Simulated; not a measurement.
**Relaxing TlCl in the rocksalt type**

First guess:

```
CELL_PARAMETERS angstrom
0.00000 2.66389 2.66389
2.66389 0.00000 2.66389
2.66389 2.66389 0.00000
ATOMIC_POSITIONS crystal
Tl 0.00000 0.00000 0.00000
Cl 0.50000 0.50000 0.50000
```

These are results of DFT, PBE, PAW with the program's default frozen-core files, scalar-relativistic, not measurements.

Cell and atoms relax within the symmetry of the start on a 12×12×12 k mesh with 0.05 eV Fermi–Dirac smearing.

The start is built from a prototype, known or not as a phase of this compound; the cutoff is 420 eV.

No spin–orbit coupling, which matters for the heavy atoms here.

(1) What is the pressure of the first guess?

(2) What does it relax to?

(3) How much energy does the relaxation release?

Results:

(1) 47.7 GPa.

(2) a = 6.531 Å, b = 6.531 Å, c = 6.531 Å, α = 90.00°, β = 90.00°, γ = 90.00° (conventional cell), 34.82 Å³ per atom:
```
CELL_PARAMETERS angstrom
0.00000 3.26551 3.26551
3.26551 0.00000 3.26551
3.26551 3.26551 0.00000
ATOMIC_POSITIONS crystal
Tl 0.00000 0.00000 0.00000
Cl 0.50000 0.50000 0.50000
```

(3) 1345 meV/atom.

Time and hardware: the run behind this (2 atoms in its input) took 25 s (wall time) on one thread (processor not recorded). Launch command: `dft run input.yaml --threads 1 --pin off --max-ram 2048MiB --backend cpu --events-out ev --progress --plain --runs-dir out`. The program was a development build.
